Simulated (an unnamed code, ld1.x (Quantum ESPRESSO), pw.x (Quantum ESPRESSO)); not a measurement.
## Sr: does the RRKJ potential hold in the solid?

```json
{
  "Element": "Sr (Z = 38)",
  "Generator": "ld1.x (Quantum ESPRESSO) 7.5",
  "Type": "norm-conserving RRKJ (Kleinman–Bylander form)",
  "Functional": "PBE",
  "Relativity": "scalar-relativistic",
  "Frozen core": "[Kr]",
  "Valence charge": "2",
  "Reference configuration": "4d0 5s2 5p0",
  "Partial waves": "5p (bound, empty): rc 4.20 bohr; 4d (bound, empty): rc 3.55 bohr; 5s (bound): rc 3.90 bohr",
  "Local potential": "the s channel",
  "Core correction": "none"
}
```

Crystal test: diamond Sr in pw.x 7.5, no spin, 8³ k-points, Fermi–Dirac smearing 0.01 Ry, cutoffs 35/140 Ry. The reference is all-electron LAPW (unnamed code) with the same functional, mesh and smearing; V0 and B0 come from Birch–Murnaghan fits to the pressures at five volumes. Errors are pseudo minus all-electron; Δ is the rms difference of the E(V) curves that follow from these fits, minima aligned, over ±6 % about the mean V0. Mesh and smearing are coarse, so the numbers serve the comparison and aren't converged zero-temperature values; the lattice is a test structure that the element need not adopt.

```csv
V (Å³/atom),P all-electron (GPa),P pseudo (GPa)
104.603,0.15,0.09
107.355,0.07,0.03
110.108,-0.00,-0.04
112.861,-0.07,-0.09
115.613,-0.13,-0.14
```

All-electron: a0 = 9.581 Å (V0 = 109.95 Å³/atom), B0 = 2.7 GPa.

Pseudopotential: mean pressure error (GPa): -0.03; a0 (Å): 9.537; a0 error (%): -0.46; B0 error (%): -10.0; Δ (meV/atom): 0.9. The largest radius (4.20 bohr) exceeds half the bond length (3.92 bohr), so the spheres overlap, which is one possible source of error among others. This is a poor potential for the solid.

At the middle volume, how do free energy and pressure move when the wave cutoff is lowered (ecutrho kept at four times it)?

```csv
cutoff (Ry),shift of F (meV/atom),shift of P (GPa)
16,+0.5,+0.00
21,+0.1,+0.00
28,+0.0,+0.00
```

The run at the middle volume (29 k-points, 9 iterations) took about 28 s on one core of a shared host (Intel(R) Xeon(R) Platinum 8488C, 192 threads, 372 GiB, load 38).
